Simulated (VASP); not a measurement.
# VASP 6.6.1 run: CaF₂

INCAR

```
LCHARG = .FALSE.
ENCUT = 520
LASPH = .TRUE.
LWAVE = .FALSE.
GGA = PE
LREAL = .FALSE.
NELM = 120
NSW = 0
ISIF = 2
EDIFF = 1E-8
SIGMA = 0.02
NBANDS = 19
IBRION = -1
PREC = Accurate
ISMEAR = -1
```

KPOINTS

```
KPOINTS created by Atomic Simulation Environment
0
Gamma
8 8 8
0 0 0
```

POSCAR

```
Ca F
 1.0000000000000000
    -0.1036589739000000    2.6975217891000001    2.6975217891000001
     2.6975217891000001   -0.1036589739000000    2.6975217891000001
     2.6975217891000001    2.6975217891000001   -0.1036589739000000
 Ca  F
   1   2
Cartesian
  0.0000000000000000 -0.0000000000000000  0.0000000000000000
  1.3377056896011803  1.3377056896011803  1.3377056896011805
  3.9536789146988198  3.9536789146988198  3.9536789146988198
```

The recommended PBE PAW datasets give the neutral cell 24 valence electrons.

Command

```
mpirun -np 1 vasp_std
```

OSZICAR

```
N       E                     dE             d eps       ncg     rms          rms(c)
DAV:   1     0.210498358458E+03    0.21050E+03   -0.13620E+04  2470   0.128E+03
DAV:   2    -0.791498765003E+01   -0.21841E+03   -0.21212E+03  2962   0.345E+02
DAV:   3    -0.182637119867E+02   -0.10349E+02   -0.10306E+02  2809   0.791E+01
DAV:   4    -0.186266486259E+02   -0.36294E+00   -0.36214E+00  3852   0.116E+01
DAV:   5    -0.186292637405E+02   -0.26151E-02   -0.26149E-02  2769   0.113E+00    0.802E+00
DAV:   6    -0.172984409414E+02    0.13308E+01   -0.55596E+00  2659   0.161E+01    0.302E+00
DAV:   7    -0.172981580606E+02    0.28288E-03   -0.11800E-01  2854   0.339E+00    0.173E+00
DAV:   8    -0.173179511120E+02   -0.19793E-01   -0.41541E-02  2671   0.218E+00    0.226E-01
DAV:   9    -0.173201841702E+02   -0.22331E-02   -0.74363E-03  2917   0.639E-01    0.129E-01
DAV:  10    -0.173210891508E+02   -0.90498E-03   -0.18747E-03  2602   0.342E-01    0.242E-02
DAV:  11    -0.173211002246E+02   -0.11074E-04   -0.13740E-04  2885   0.953E-02    0.135E-02
DAV:  12    -0.173211015682E+02   -0.13435E-05   -0.18226E-05  3053   0.437E-02    0.299E-03
DAV:  13    -0.173211012677E+02    0.30044E-06   -0.17308E-06  2844   0.133E-02    0.259E-03
DAV:  14    -0.173211015194E+02   -0.25166E-06   -0.73205E-07  2617   0.620E-03    0.178E-04
DAV:  15    -0.173211015551E+02   -0.35731E-07   -0.89268E-09  2684   0.104E-03    0.186E-04
DAV:  16    -0.173211015532E+02    0.18836E-08   -0.22957E-09  2148   0.436E-04
   1 F= -.17321102E+02 E0= -.17321102E+02  d E =-.947874E-11
```

From OUTCAR

```
k-points           NKPTS =     65   k-points in BZ     NKDIM =     65   number of bands    NBANDS=     19

   NELECT =      24.0000    total number of electrons

   dimension x,y,z NGX =    28 NGY =   28 NGZ =   28
   dimension x,y,z NGXF=    56 NGYF=   56 NGZF=   56

  energy-cutoff  :      520.00
  volume of cell :       41.52
      direct lattice vectors                 reciprocal lattice vectors
    -0.103658974  2.697521789  2.697521789    -0.174999392  0.181992922  0.181992922
     2.697521789 -0.103658974  2.697521789     0.181992922 -0.174999392  0.181992922
     2.697521789  2.697521789 -0.103658974     0.181992922  0.181992922 -0.174999392

 k-points in reciprocal lattice and weights: KPOINTS created by Atomic Simulation Env
   0.00000000  0.00000000  0.00000000       0.002
   0.12500000  0.00000000  0.00000000       0.012
   0.25000000  0.00000000  0.00000000       0.012
   0.37500000  0.00000000  0.00000000       0.012
   0.50000000  0.00000000  0.00000000       0.006
   0.12500000  0.12500000  0.00000000       0.012
   0.25000000  0.12500000  0.00000000       0.023
   0.37500000  0.12500000 -0.00000000       0.023
   ...

 E-fermi :  -0.6589

 k-point     1 :       0.0000    0.0000    0.0000
  band No.  band energies     occupation
      1     -37.1888      2.00000
      2     -20.9570      2.00000
      3     -20.2375      2.00000
      4     -18.1298      2.00000
      5     -18.1298      2.00000
      6     -18.1001      2.00000
      7      -3.1489      2.00000
      8      -3.1489      2.00000
      9      -3.0506      2.00000
     10      -1.3647      2.00000
     11      -1.3009      2.00000
     12      -1.3009      2.00000
     13       6.0942      0.00000
     14       8.0189      0.00000
     15       8.0189      0.00000
     16       9.9131      0.00000
     17       9.9131      0.00000
     18      10.1634      0.00000
     19      15.3256      0.00000

 k-point     2 :       0.1250    0.0000    0.0000
  band No.  band energies     occupation
      1     -37.1846      2.00000
      2     -20.9920      2.00000
      3     -20.2758      2.00000
      4     -18.1341      2.00000
      5     -18.1176      2.00000
      6     -18.0526      2.00000
      7      -3.0775      2.00000
      8      -3.0350      2.00000
      9      -2.9849      2.00000
     10      -1.4884      2.00000
     11      -1.4115      2.00000
     12      -1.3750      2.00000
     13       6.4845      0.00000
     14       8.0230      0.00000
     15       8.0742      0.00000
     16       9.7778      0.00000
     17       9.8647      0.00000
     18      10.1163      0.00000
     19      14.7440      0.00000

 k-point     3 :       0.2500    0.0000    0.0000
  band No.  band energies     occupation
      1     -37.1746      2.00000
      2     -21.0541      2.00000
      3     -20.3921      2.00000
      4     -18.1445      2.00000
      5     -18.1362      2.00000
      6     -17.8872      2.00000
      7      -2.8844      2.00000
      8      -2.8435      2.00000
      9      -2.7356      2.00000
     10      -1.8519      2.00000
     11      -1.5700      2.00000
     12      -1.5678      2.00000
     13       7.3857      0.00000
     14       8.0354      0.00000
     15       8.2033      0.00000
     16       9.5378      0.00000
     17       9.7500      0.00000
     18      10.0280      0.00000
     19      13.5597      0.00000

 ...

  Total        0.2522465      0.2522465      0.2522465      0.3183347      0.3183347      0.3183347
  in kB        9.7338368      9.7338368      9.7338368     12.2840877     12.2840877     12.2840877
  external PRESSURE =       9.7338368 kB  Pullay stress =       0.0000000 kB

 POSITION                                       TOTAL-FORCE (eV/Angst)
 -----------------------------------------------------------------------------------
      0.00000      0.00000      0.00000         0.000000      0.000000      0.000000
      1.33771      1.33771      1.33771         0.009861      0.009861      0.009861
      3.95368      3.95368      3.95368        -0.009861     -0.009861     -0.009861
 -----------------------------------------------------------------------------------
    total drift:                               -0.000000      0.000000     -0.000000

  FREE ENERGIE OF THE ION-ELECTRON SYSTEM (eV)
  ---------------------------------------------------
  free  energy   TOTEN  =       -17.3211015532 eV

  energy  without entropy=      -17.3211015532  energy(sigma->0) =      -17.32110155
```

It converged. Results: gap between bands v and c on the k mesh 7.17 eV; least direct gap on the k mesh 7.40 eV; pressure 1.0 GPa. Band v is the last that the valence electrons fill when counted band by band, and c is the next.

On sound settings PBE gives a gap of 7.17 eV on its mesh and a pressure of 1.0 GPa for the intended cell.

The run took about 42 s on one core of a shared host (Intel Xeon Platinum 8488C) and held 0.19 GiB at most.
